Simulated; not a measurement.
Hf2N, 3 atoms in the cell. It takes space group F-43m (No. 216, cubic). The conventional cell has a = 6.173 Å, b = 6.173 Å, c = 6.173 Å, α = 90.00°, β = 90.00°, γ = 90.00°. Hf (site symmetry -43m) is surrounded by 4 Hf at 2.67 Å. Around Hf (site symmetry -43m) lie 4 Hf at 2.67 Å and 4 N at 2.67 Å. N (site symmetry -43m) has 4 Hf at 2.67 Å as nearest neighbours. The cell was built by a generator and needn't be a form met in nature.

| Property | Result |
| --- | --- |
| Program | unnamed code |
| Task | single point |
| Functional | HSE06 form with a typed share of exact exchange |
| Potentials or basis | built-in PAW |
| Cutoff | 420 eV (not typed: the program's choice for these potentials) |
| k mesh | 4 × 4 × 4 |
| Occupations | fermi-dirac, width 0.05 eV |
| Spin | no spin polarisation |
| Screening (1/Å) | 0.2 |
| Share of exact exchange | 0.25 |

Hardware: 1 × NVIDIA H100 80GB HBM3 with 2 threads of AMD EPYC 7R13 Processor (Zen 3), on a shared host.

Problem. How long does it take, and how much memory?

Solution. It took 16 s on 1 × NVIDIA H100 80GB HBM3 with 2 threads of AMD EPYC 7R13 Processor (Zen 3), with other jobs on the host, peak memory 1.8 GiB. Counts: scf iterations 30, plane waves 1139, k points 8, bands 35.
